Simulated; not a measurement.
Two free-standing sheets computed with a plane-wave code: BeS (honeycomb monolayer, relaxed with r2SCAN, a = 3.449 Å); CaF2 (1T monolayer, relaxed with r2SCAN, a = 3.580 Å). Levels count from the vacuum; they are Kohn-Sham or hybrid levels of free sheets, without interface dipoles, strain from stacking or quasiparticle shifts. Computed values alone, no measurements; non-magnetic cells, some hypothetical.

| level | BeS valence top (eV) | BeS conduction bottom (eV) | CaF2 valence top (eV) | CaF2 conduction bottom (eV) |
| --- | --- | --- | --- | --- |
| r2SCAN | -6.69 | -1.63 | -9.26 | -1.19 |
| HSE06 | -7.13 | -1.53 | -10.35 | -1.26 |
| PBE0 | -7.52 | -1.17 | -10.77 | -0.94 |

Question: Work out the band offsets of the pair with HSE06.

Answer: Valence offset: -7.13 − (-10.35) = 3.22 eV, with BeS on top. Conduction offset: |-1.53 − (-1.26)| = 0.27 eV, with BeS lower.

Question: Which type of alignment is that, and where do carriers collect?

Answer: Type I: both edges of BeS lie inside the gap of CaF2, so electrons and holes collect in BeS. All levels in the table give this type.

Question: What is the lattice mismatch?

Answer: (3.580 − 3.449)/3.449 = +3.8 %, so a stack forms a moiré pattern or strains both layers.

Question: Do the edges of BeS straddle the water redox levels at pH 0, −4.44 and −5.67 eV?

Answer: The conduction bottom, -1.53 eV, lies 2.91 eV above H⁺/H₂, and the valence top, -7.13 eV, 1.46 eV below O₂/H₂O: yes, before overpotentials and solvation.

Where an edge lies off the special points, it is a point of the mesh or the k point where a search put PBE's edge or least direct gap, reused for the other functionals, whose own edges may lie a little apart.

The meshes of the hybrids are coarse, so their gaps aren't converged to the digits shown.

Cost: 12 timed runs behind this (inputs of 2 to 3 atoms) took 3.1 to 73 s of wall time each (median 31 s), on 2 threads of AMD EPYC 7R13 (Zen 3), plus one NVIDIA H100 GPU for 8 of the runs. Of these: PBE band structure (2 runs), 3.1 to 4.2 s each on 2 threads; PBE0 single point (2 runs), 45 to 59 s each on one NVIDIA H100 GPU, with 2 threads. Each time covers all that its run computed. The hosts were shared with other jobs. The program was a development build.
